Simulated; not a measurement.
A relaxed cell of Co₃Si₄Ni is given with its symmetry left out. The cell was found from a structure generator's guess, not taken from experiment.

Computed with DFT PBE, scalar-relativistic, plane waves, PAW. Cutoff 420 eV, Γ-centred mesh, Gaussian smearing, collinear spin.

```cif
data_structure
_symmetry_space_group_name_H-M 'P 1'
_symmetry_Int_Tables_number 1
_cell_length_a 4.3920
_cell_length_b 4.3920
_cell_length_c 4.7789
_cell_angle_alpha 90.000
_cell_angle_beta 90.000
_cell_angle_gamma 99.384
_cell_volume 90.95
loop_
_atom_site_label
_atom_site_type_symbol
_atom_site_fract_x
_atom_site_fract_y
_atom_site_fract_z
_atom_site_occupancy
Co1 Co 0.00000 0.50000 0.33488 1
Co2 Co 0.50000 0.00000 0.33488 1
Co3 Co 0.00000 0.00000 0.66698 1
Si1 Si 0.00000 0.50000 0.84198 1
Si2 Si 0.50000 0.00000 0.84198 1
Si3 Si 0.00000 0.00000 0.15845 1
Si4 Si 0.50000 0.50000 0.16078 1
Ni1 Ni 0.50000 0.50000 0.66007 1
```

The zero of energy is the elements' standard structures at the same level; no fitted shifts are applied.

(1) Find its symmetry and describe it.

(2) What is its formation energy per atom?

(3) Is it a metal?

(4) Which magnetic moments does it keep?

Answers

(1) Cmm2 (No. 35). Conventional cell: a = 5.682 Å, b = 6.698 Å, c = 4.779 Å. Co on a site of symmetry 2 has 6 Si at 2.35–2.42 Å, 2 Ni at 2.69 Å and 4 Co at 2.71–2.84 Å; Co on a site of symmetry mm2 has 6 Si at 2.35–2.43 Å, 4 Co at 2.71 Å and 2 Ni at 2.84 Å; Si on a site of symmetry 2 has 4 Co at 2.35–2.42 Å, 2 Ni at 2.36 Å, 4 Si at 2.67 Å and 2 Si at 2.84 Å; Ni has 6 Si at 2.36–2.39 Å and 6 Co at 2.69–2.84 Å; 2 more sites not described.

(2) −0.43 eV/atom. It lies below the elements, which doesn't yet make it stable against other compounds or structures.

(3) Yes, bands cross the Fermi level on the 10×10×8 mesh.

(4) 0.05 μB per atom net, the space between the atoms included; by site: Co 0.4 (×2), -0.2 μB.

The last run used collinear spin, a 10×10×8 mesh (in the run's order of axes) for its 8-atom cell and Gaussian smearing of 0.10 eV. The magnetic state reached may not be the lowest. Symmetry constrained the relaxation, so the result can be a saddle point.

Wall times with 8 atoms in the input, where recorded: PBE single point, 26 s; PBE cell relaxation (2 runs), 2.2 to 7.6 min each. They ran on 4 threads of Intel Xeon at 2.5 GHz (Skylake/Cascade Lake). Launch command: `dft run input.yaml --threads 4 --pin off --max-ram 8192MiB --backend cpu --events-out ev --progress --plain --runs-dir out`. The times give a sense of scale, and aren't a controlled comparison. The hosts were shared with other jobs. The program was a development build.
